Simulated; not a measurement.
**linear C chain under tension and compression**

Wanted: energy, moment and open channels of the linear C chain from 12 % compression to 30 % stretch.

Calculated with an electronic-structure code; DFT PBEsol, plane waves, PAW; relaxation of a chain's period, in the first sound run; inputs show where later runs differ.

## 1. The structure

The cell holds 1 atom: 1 C. Its edges and angles: a = 7.500 Å, b = 7.500 Å, c = 1.414 Å, α = 90.0°, β = 90.0°, γ = 90.0°. Vacuum lies along a and b. The structure's axis is c.

As a file:

```cif
data_structure
_symmetry_space_group_name_H-M 'P 1'
_symmetry_Int_Tables_number 1
_cell_length_a 7.5000
_cell_length_b 7.5000
_cell_length_c 1.4136
_cell_angle_alpha 90.000
_cell_angle_beta 90.000
_cell_angle_gamma 90.000
_cell_volume 79.52
loop_
_atom_site_label
_atom_site_type_symbol
_atom_site_fract_x
_atom_site_fract_y
_atom_site_fract_z
_atom_site_occupancy
C1 C 0.50000 0.50000 0.00000 1
```

## 2. Relaxing the period

Band widths follow the bond lengths, so the chain is relaxed first. The atoms and the third cell vector are free; the box across stays fixed as vacuum. Moments are seeded so that a magnetic state can form if it lies lower. A Fermi-Dirac smearing is set since the result may be a metal. The pressure printed is a third of the stress's trace over the whole box, vacuum included; only the stress along the axis is relaxed.

Contents of input.yaml:

```yaml
crystal:
  lattice:
    - [7.5, 0.0, 0.0]
    - [0.0, 7.5, 0.0]
    - [0.0, 0.0, 1.4136]
  atoms:
    - { symbol: C, position: [0.5, 0.5, 0.0], spin: 0.3 }
magnetization:
  spin_polarized: true
kpoints:
  mp_grid: { grid: [1, 1, 57] }
scf:
  occupations: { method: fermi_dirac, width: 0.05 }
hamiltonian:
  xc: pbesol
relax:
  cell: { fix: [a, b, alpha, beta, gamma] }
  max_steps: 60
```

Run with:

```console
$ dft run input.yaml --threads 4 --pin off --max-ram 8192MiB --backend cpu --events-out ev --progress --plain --runs-dir out
```

Numbers of over 12 decimals in the logs are rounded to 6 here.

Output:

```text
Engine: dft, aarch64-unknown-linux-gnu
Pseudopotentials: kind: paw
Pseudopotential: C, paw, valence charge 4, recommended cutoff 420 eV (normal), C.paw
Functional definition: PBEsol
  exchange = pbesol_x
  correlation = pbesol_c
Crystal: 1 atoms, lattice volume = 79.515 Å³
Basis set: ecut = 420 eV, 1581 PW (Γ), exchange–correlation on 108×108×20 points (8 copies of the dense FFT grid, shifted against one another)
Bands: 7, of which v1, the nominal top of the filled ones, is band 2 counted from 1 (1 counted from 0)
Symmetry: 16 space group operations
Space group: P4/mmm (ITA 123), of the structure as read, at distance tolerance 4.3e-5 Å
Magnetic group: BNS 123.339 (UNI 999), of the structure as read, at distance tolerance 4.3e-5 Å
k-points: 29 of 57
Non-local potential: C, projectors of the file, l = 0: 2, l = 1: 2, l = 2: 1
PAW form: soft (Blöchl's): semilocal exchange-correlation on the pseudo side does not see the compensation charge
PAW frozen core: C, regenerated for the run's functional, and the local potential with it (the file was generated under x = pbe(κ = 0.804, μ = 0.219515), c = pbe(β = 0.066725))
PAW one-centre angular grid: C, 110 points (default); XC on 64 Gauss nodes
Initial density: superposition of atomic densities (neutral atoms: chi_scale 0, normalization atom)
Starting moments: Σ|m| = 0.3 μB on 1 of 1 site
Initial wavefunctions: pseudopotential atomic-orbital guess
Functional: x = pbesol(κ = 0.804, μ = 0.123457), c = pbesol(β = 0.046)
SCF iter   1: F=—  HF=-245.303967 eV  |F-HF|=—  |Δ(HF+E_count)|=         —  Δρ=1.98e-2 (↑1.34e-2 ↓1.98e-2)  dr2=7.07e-1  dr2_m=2.92e-2  M=0.042 μB ∫|m|=0.043 μB  β_m=0.30  ethr=3.10e-3  ⟨swp⟩=6.2  Hψ=3245  notcnv=0
preconditioner: auto → none  [insulator: Δε(μ)=0.439 eV  Ē_g=16.342 eV  σ=0.050 eV  W_gap=0.55  n_scr=8 (ndim 8)  ℏωp=7.3 eV  f_vac=0.680  D(μ)=0.41/eV (n_scr^D=4)  ε∞_Penn≈1.2]
SCF iter   2: F=—  HF=-245.113319 eV  |F-HF|=—  |Δ(HF+E_count)|=   1.91e-1  Δρ=1.21e-2 (↑8.38e-3 ↓1.21e-2)  dr2=2.08e-1  dr2_m=1.57e-2  M=0.036 μB ∫|m|=0.037 μB  β_m=0.30  ethr=3.10e-3  ⟨swp⟩=3.0  Hψ=1189  notcnv=0  defer=28
SCF iter   3: F=—  HF=-245.048879 eV  |F-HF|=—  |Δ(HF+E_count)|=   6.44e-2  Δρ=4.50e-3 (↑4.50e-3 ↓3.71e-3)  dr2=7.75e-3  dr2_m=7.97e-3  M=0.034 μB ∫|m|=0.035 μB  β_m=0.30  ethr=3.10e-3  ⟨swp⟩=2.1  Hψ=725  notcnv=0  defer=28
SCF iter   4: F=—  HF=-245.051986 eV  |F-HF|=—  |Δ(HF+E_count)|=   3.11e-3  Δρ=2.56e-3 (↑2.19e-3 ↓2.56e-3)  dr2=3.38e-4  dr2_m=4.06e-3  M=0.032 μB ∫|m|=0.033 μB  β_m=0.30  ethr=1.94e-4  ⟨swp⟩=2.7  Hψ=701  notcnv=0  defer=42
SCF iter   5: F=—  HF=-245.053623 eV  |F-HF|=—  |Δ(HF+E_count)|=   1.64e-3  Δρ=1.75e-3 (↑1.75e-3 ↓1.73e-3)  dr2=5.65e-6  dr2_m=2.20e-3  M=0.030 μB ∫|m|=0.030 μB  β_m=0.30  ethr=8.45e-6  ⟨swp⟩=2.5  Hψ=585  notcnv=0  defer=42
SCF iter   6: F=—  HF=-245.054572 eV  |F-HF|=—  |Δ(HF+E_count)|=   9.48e-4  Δρ=1.31e-3 (↑1.30e-3 ↓1.31e-3)  dr2=4.98e-7  dr2_m=1.24e-3  M=0.026 μB ∫|m|=0.026 μB  β_m=0.30  ethr=1.41e-7  ⟨swp⟩=2.1  Hψ=721  notcnv=0  defer=40
SCF iter   7: F=—  HF=-245.055103 eV  |F-HF|=—  |Δ(HF+E_count)|=   5.31e-4  Δρ=1.01e-3 (↑1.01e-3 ↓1.00e-3)  dr2=1.70e-9  dr2_m=7.36e-4  M=0.023 μB ∫|m|=0.023 μB  β_m=0.30  ethr=1.25e-8  ⟨swp⟩=2.5  Hψ=540  notcnv=0  defer=40
Mixer restart at iter 7: flushing history
spin-set hold released at iteration 7 (site moments contracting): the magnetisation degrees of freedom join the quasi-Newton model from the next iteration; the mixer history was flushed
SCF iter   8: F=—  HF=-245.055421 eV  |F-HF|=—  |Δ(HF+E_count)|=   3.18e-4  Δρ=7.88e-4 (↑7.88e-4 ↓7.88e-4)  dr2=9.09e-10  dr2_m=4.52e-4  M=0.020 μB ∫|m|=0.020 μB  β_m=0.60  ethr=4.24e-11  ⟨swp⟩=3.7  Hψ=692  notcnv=0  defer=40
SCF iter   9: F=—  HF=-245.055976 eV  |F-HF|=—  |Δ(HF+E_count)|=   5.55e-4  Δρ=1.75e-4 (↑1.75e-4 ↓1.75e-4)  dr2=2.99e-11  dr2_m=2.22e-5  M=0.006 μB ∫|m|=0.006 μB  β_m=0.82  ethr=2.27e-11  ⟨swp⟩=4.1  Hψ=740  notcnv=0  defer=41
SCF iter  10: F=—  HF=-245.056013 eV  |F-HF|=—  |Δ(HF+E_count)|=   3.71e-5  Δρ=2.95e-5 (↑2.95e-5 ↓2.95e-5)  dr2=1.21e-11  dr2_m=6.34e-7  M=0.001 μB ∫|m|=0.001 μB  β_m=0.91  ethr=1.00e-12  ⟨swp⟩=4.8  Hψ=804  notcnv=0  defer=41
SCF iter  11: F=—  HF=-245.056014 eV  |F-HF|=—  |Δ(HF+E_count)|=   8.63e-7  Δρ=2.95e-6 (↑2.95e-6 ↓2.88e-6)  dr2=8.92e-12  dr2_m=6.19e-9  M=-0.000 μB ∫|m|=0.000 μB  β_m=0.96  ethr=1.00e-12  ⟨swp⟩=4.2  Hψ=936  notcnv=0
SCF iter  12: F=—  HF=-245.056014 eV  |F-HF|=—  |Δ(HF+E_count)|=   8.58e-9  Δρ=3.71e-7 (↑3.71e-7 ↓3.22e-7)  dr2=7.73e-12  dr2_m=8.67e-11  M=0.000 μB ∫|m|=0.000 μB  β_m=0.87  ethr=1.00e-12  ⟨swp⟩=3.0  Hψ=798  notcnv=0
SCF iter  13: F=-245.056014 eV  HF=-245.056014 eV  |F-HF|=1.05e-12  |Δ(HF+E_count)|=  1.61e-10  Δρ=6.66e-8 (↑4.61e-8 ↓6.66e-8)  dr2=1.47e-12  dr2_m=2.14e-12  M=0.000 μB ∫|m|=0.000 μB  ethr=1.00e-12  ⟨swp⟩=2.0  Hψ=680  notcnv=0
WARN: the starting moments were not kept: the SCF closed with an absolute magnetisation of 2.0e-6 μB, where they sum to 0.3 μB in size (1 site). That is at most 0.1 of that sum. Measured as dr2_m measures the in/out step, that magnetisation stands 2.1e-12 eV from none, at or under the dr2_threshold of 1.0e-7 eV: it is no larger than a step whose dr2_m would equal this threshold. The system may hold no moment; this SC [...]
SCF 1 converged in 13 iterations: F = -245.056014 eV  dr2 = 1.47e-12
  greatest PAW one-centre occupation: 0.627 electrons in one spin orbital (limit 2), on the C atom at site 0 (counted from 0), in its partial waves of l = 0
relax step   1: F+E_penalty+E_count = -245.05601353 eV  Δ(F+E_penalty+E_count) = +0.000e0 eV  max|allowed force component| = 0.000e0 eV/Å  Δτ_max = 0.0000 Å  P = -6.720 GPa  Ω = 79.515 Å³  fix = [a, b, alpha, beta, gamma]  reactions: a +0.017, b +0.017 GPa  (13 SCF iters, dr2 threshold 1.00e-7 eV, accepted)
Crystal: 1 atoms, lattice volume = 75.639 Å³
Basis set: ecut = 420 eV, 1501 PW (Γ), exchange–correlation on 108×108×20 points (8 copies of the dense FFT grid, shifted against one another)
Initial density: handed on by an earlier stage of this run
Starting moments: Σ|m| = 0.3 μB on 1 of 1 site; this step starts from the density that it was given
Initial wavefunctions: those handed on with the density
iter 1 solved again at ethr=1.73e-3 eV; its pass at ethr=3.10e-3 eV (dr2=6.94e-2 eV) is discarded
SCF iter   1: F=—  HF=-245.479982 eV  |F-HF|=—  |Δ(HF+E_count)|=         —  Δρ=4.93e-3 (↑4.48e-3 ↓4.93e-3)  dr2=7.05e-2  dr2_m=8.19e-5  M=0.005 μB ∫|m|=0.005 μB  β_m=0.30  ethr=1.73e-3  ⟨swp⟩=1.0  Hψ=4200  notcnv=0
[...]
iter 6 did not close the SCF: its close was put off for a magnetic moment that had not settled (scf_convergence_deferred on its scf_iter line)
SCF iter   6: F=-245.587256 eV  HF=-245.587256 eV  |F-HF|=1.24e-8  |Δ(HF+E_count)|=   4.44e-7  Δρ=4.84e-6 (↑4.84e-6 ↓4.68e-6)  dr2=1.13e-9  dr2_m=1.43e-8  M=0.000 μB ∫|m|=0.000 μB  β_m=0.96  ethr=2.60e-10  ⟨swp⟩=3.9  Hψ=922  notcnv=0
iter 7 did not close the SCF: its close was put off for a magnetic moment that had not settled (scf_convergence_deferred on its scf_iter line)
SCF iter   7: F=-245.587256 eV  HF=-245.587256 eV  |F-HF|=1.90e-11  |Δ(HF+E_count)|=   2.43e-8  Δρ=2.29e-7 (↑2.22e-7 ↓2.29e-7)  dr2=5.69e-11  dr2_m=1.29e-11  M=-0.000 μB ∫|m|=0.000 μB  β_m=0.95  ethr=2.82e-11  ⟨swp⟩=1.3  Hψ=1150  notcnv=0
SCF iter   8: F=-245.587256 eV  HF=-245.587256 eV  |F-HF|=5.68e-14  |Δ(HF+E_count)|=  1.34e-12  Δρ=1.69e-8 (↑1.66e-8 ↓1.69e-8)  dr2=1.53e-13  dr2_m=1.57e-13  M=0.000 μB ∫|m|=0.000 μB  ethr=1.42e-12  ⟨swp⟩=1.0  Hψ=1050  notcnv=0
the starting moments were not kept: the SCF closed with an absolute magnetisation of 1.6e-7 μB, where they sum to 0.3 μB in size (1 site). That is at most 0.1 of that sum. Measured as dr2_m measures the in/out step, that magnetisation stands 1.8e-14 eV from none, at or under the dr2_threshold of 1.0e-7 eV: it is no larger than a step whose dr2_m would equal this threshold.
SCF 3 converged in 8 iterations: F = -245.587256 eV  dr2 = 1.53e-13
  greatest PAW one-centre occupation: 0.696 electrons in one spin orbital (limit 2), on the C atom at site 0 (counted from 0), in its partial waves of l = 0
relax step   3: F+E_penalty+E_count = -245.58725585 eV  Δ(F+E_penalty+E_count) = -1.375e-1 eV  max|allowed force component| = 0.000e0 eV/Å  Δτ_max = 0.0000 Å  P = +0.428 GPa  Ω = 71.762 Å³  energy of the carried Pulay correction = +2.367e-3 eV  fix = [a, b, alpha, beta, gamma]  reactions: a +0.032, b +0.032 GPa  (8 SCF iters, dr2 threshold 1.00e-7 eV, accepted)
[...]
relax step   4: F+E_penalty+E_count = -245.58832128 eV  Δ(F+E_penalty+E_count) = -1.065e-3 eV  max|allowed force component| = 0.000e0 eV/Å  Δτ_max = 0.0000 Å  P = +0.010 GPa  Ω = 72.081 Å³  energy of the carried Pulay correction = +2.263e-3 eV  fix = [a, b, alpha, beta, gamma]  reactions: a +0.032, b +0.032 GPa  (7 SCF iters, dr2 threshold 1.00e-7 eV, accepted)
[...]
relax step   5: F+E_penalty+E_count = -245.58694512 eV  Δ(F+E_penalty+E_count) = +1.376e-3 eV  max|allowed force component| = 0.000e0 eV/Å  Δτ_max = 0.0000 Å  P = -0.014 GPa  Ω = 72.081 Å³  fix = [a, b, alpha, beta, gamma]  reactions: a +0.012, b +0.012 GPa  stress off target by 6.72e-2 GPa on what of the cell is left free  SCF on the basis re-selected at this cell (its energy is not comparable with the rows above)  (5 SCF iters)
[...]
relax step   6: F+E_penalty+E_count = -245.58695515 eV  Δ(F+E_penalty+E_count) = -1.003e-5 eV  max|allowed force component| = 0.000e0 eV/Å  Δτ_max = 0.0000 Å  P = +0.008 GPa  Ω = 72.064 Å³  energy of the carried Pulay correction = +6.409e-6 eV  fix = [a, b, alpha, beta, gamma]  reactions: a +0.012, b +0.012 GPa  (6 SCF iters, dr2 threshold 1.13e-8 eV, accepted)
iter 1 solved again at ethr=6.42e-8 eV; its pass at ethr=3.10e-3 eV (dr2=2.57e-6 eV) is discarded
SCF iter   1: F=—  HF=-245.586953 eV  |F-HF|=—  |Δ(HF+E_count)|=         —  Δρ=2.77e-7 (↑2.75e-7 ↓2.77e-7)  dr2=1.82e-11  dr2_m=5.66e-14  M=0.000 μB ∫|m|=0.000 μB  β_m=0.30  ethr=6.42e-8  ⟨swp⟩=3.3  Hψ=4457  notcnv=0
eigensolver tolerance schedule: the retry pair's looser diagonalisation over-reported the residual by 140827.66 of it (diagonalisation noise at an unbounded share of the residual, at the tolerance the schedule requests for it); recorded, not acted on — ethr = c·dr2/N_el stays at c = 1.0e-1
preconditioner: auto → none  [insulator: Δε(μ)=0.744 eV  Ē_g=19.241 eV  σ=0.050 eV  W_gap=0.75  n_scr=12 (ndim 8)  ℏωp=8.7 eV  f_vac=0.734  D(μ)=0.53/eV (n_scr^D=4)  ε∞_Penn≈1.2]
SCF iter   2: F=—  HF=-245.586953 eV  |F-HF|=—  |Δ(HF+E_count)|=   5.31e-7  Δρ=1.87e-7 (↑1.86e-7 ↓1.87e-7)  dr2=7.88e-12  dr2_m=7.57e-14  M=0.000 μB ∫|m|=0.000 μB  β_m=0.52  ethr=1.00e-12  ⟨swp⟩=3.6  Hψ=1526  notcnv=0
SCF iter   3: F=-245.586953 eV  HF=-245.586953 eV  |F-HF|=5.66e-12  |Δ(HF+E_count)|=  5.64e-11  Δρ=5.34e-8 (↑5.09e-8 ↓5.34e-8)  dr2=7.96e-13  dr2_m=2.31e-14  M=0.000 μB ∫|m|=0.000 μB  ethr=1.00e-12  ⟨swp⟩=3.6  Hψ=1275  notcnv=0
the starting moments were not kept: the SCF closed with an absolute magnetisation of 1.9e-7 μB, where they sum to 0.3 μB in size (1 site). That is at most 0.1 of that sum. Measured as dr2_m measures the in/out step, that magnetisation stands 2.2e-14 eV from none, at or under the dr2_threshold of 1.0e-11 eV: it is no larger than a step whose dr2_m would equal this threshold.
SCF 7 converged in 3 iterations: F = -245.586953 eV  dr2 = 7.96e-13
relax step   7: F+E_penalty+E_count = -245.58695265 eV  Δ(F+E_penalty+E_count) = +2.508e-6 eV  max|allowed force component| = 0.000e0 eV/Å  Δτ_max = 0.0000 Å  P = +0.008 GPa  Ω = 72.064 Å³  fix = [a, b, alpha, beta, gamma]  reactions: a +0.012, b +0.012 GPa  stress off target by 8.50e-4 GPa on what of the cell is left free  SCF on the basis re-selected at this cell (its energy is not comparable with the rows above)  (3 SCF iters)
basis re-selected at this cell: Δ(F+E_penalty+E_count) = +2.508e-6 eV, ΔP = +0.000 GPa vs the last step (what re-selecting the basis moved, of the pressure what is left beyond the Pulay correction that the steps carried, after the strain that the cell walked since its last selection, with what the two solves' SCF thresholds leave and, on support functions, any second-order correction that the steps lacked; it is no measure of the basis error at this ecutwfc). This SCF's stress stands 8.50e-4 GPa from its target on what of the cell is left free (relax.cell.stress_tol is 5.00e-2 GPa) and its largest allowed force component is 0.00e0 eV/Å (relax.f_tol is 1.00e-2 eV/Å): [rest of the remark cut]
SCF converged after 3 iterations
Magnetization: 0.0000 μB (2.0000 up, 2.0000 down)
Absolute magnetization: 0.0000 μB (∫|ρ↑−ρ↓|, with the PAW one-centre terms)
Spin contamination: 0.0000 ħ² per cell (⟨S²⟩ above its minimum at these occupations)
Per-site moments (μB) at R_I (Å): [(6.103317937363537e-8, 0.528466)]
Free energy (F): -245.586953 eV
Harris-Foulkes:  -245.586953 eV  (|F-HF|=5.66e-12)
Internal energy: -245.583006 eV  (E = F + TS)
E sigma→0 (E₀):  -245.584979 eV
Entropy (-TS):   -0.003946 eV (-3.946 meV/atom)
Fermi energy:    -3.962766 eV
--- Per-component energies (eV) ---
  E_band       = -48.283965
  E_kinetic    = 88.336036
  E_local      = -462.643658  (includes V_loc(G=0)·N_el)
  E_nonlocal   = 28.033517
  E_hartree    = 181.077481
  E_xc         = -46.126360
  E_vxc        = -57.143164  (∫ρ·V_xc dr)
  E_paw        = -95.550897  (= ΣΔE_a)
  E_vpaw       = -7.021660  (= ΣTr[D̂ρ^β])
  E_aug_tail   = 0.000009  (compensation charges beyond the density's cutoff)
  E_ewald      = 61.269765
  E_core_change = 0.021101  (= ΣΔE_core)
  E_smearing   = -0.003946  (= −TS)
  E_closure    = 0.000000  (closes the sum)
  Σ components = -245.586953   (vs F -245.586953, Δ=0.00e0)
--- Forces (eV/Å), atoms counted from 1 ---
  atom   1  C      0.00000000    -0.00000000     0.00000000
  max |Σ_I F_I| component: 7.89e-30 eV/Å
--- Stress (GPa, compression-positive) ---
        0.012172       0.000000       0.000000
        0.000000       0.012172       0.000000
        0.000000       0.000000      -0.000850
  P = ⅓ Tr σ = 0.0078 GPa (0.078 kbar)
--- Relaxed structure (5 steps of the walk, 5 accepted, 2 SCFs on fresh bases) ---
  F+E_penalty+E_count = -245.58695265 eV   max|allowed force component| = 0.000e0 eV/Å   (the final SCF, on the basis selected at the relaxed cell)
  cell:  # Å, volume = 72.0635 Å³
    - [7.5, 0.0, 0.0]
    - [0.0, 7.5, 0.0]
    - [0.0, 0.0, 1.281130]
  atoms:
    - { symbol: C, position: [0.5, 0.5, 0.0] }
```

Wall time 5.8 s (4 threads of Arm Neoverse V1, shared host); peak memory 0.31 GiB; 20 s of CPU time.

Step by step:

| step | energy less that of the first step (eV) | largest force component (eV/Å) | pressure (GPa) | volume (Å³) |
| --- | --- | --- | --- | --- |
| 1 | 0.0000 | 0.0000 | -6.72 | 79.52 |
| 2 | -0.3937 | 0.0000 | -3.86 | 75.64 |
| 3 | -0.5312 | 0.0000 | 0.43 | 71.76 |
| 4 | -0.5323 | 0.0000 | 0.01 | 72.08 |
| 5* | -0.5309 | 0.0000 | -0.01 | 72.08 |
| 6 | -0.5309 | 0.0000 | 0.01 | 72.06 |
| 7* | -0.5309 | 0.0000 | 0.01 | 72.06 |

Relaxation steps marked * repeat the geometry before them on a plane-wave basis chosen anew for their cell, so energy and pressure can jump there.

| cell as run | before | after | change |
| --- | --- | --- | --- |
| c (Å) | 1.414 | 1.281 | -9.4 % |

Final coordinates:

```cif
data_structure
_symmetry_space_group_name_H-M 'P 1'
_symmetry_Int_Tables_number 1
_cell_length_a 7.5000
_cell_length_b 7.5000
_cell_length_c 1.2811
_cell_angle_alpha 90.000
_cell_angle_beta 90.000
_cell_angle_gamma 90.000
_cell_volume 72.06
loop_
_atom_site_label
_atom_site_type_symbol
_atom_site_fract_x
_atom_site_fract_y
_atom_site_fract_z
_atom_site_occupancy
C1 C 0.50000 0.50000 0.00000 1
```

This step gave:

```yaml
energy_at_zero_smearing: -245.5850 eV
cell_length_along_the_wire: 1.281 Å
```

The cell's length comes to 1.281 Å with no moment.

(Part 1 of 3 ends here.)

[Logs are printed without paths, hosts, clocks, repeated set-up lines and the standing remarks that a program may print on its own settings, such as how far it seeks lower states.]

[Hosts, paths, dates, database ids (printed as entryN), source tags and the programs' standing remarks are cut or masked in the printed files.]
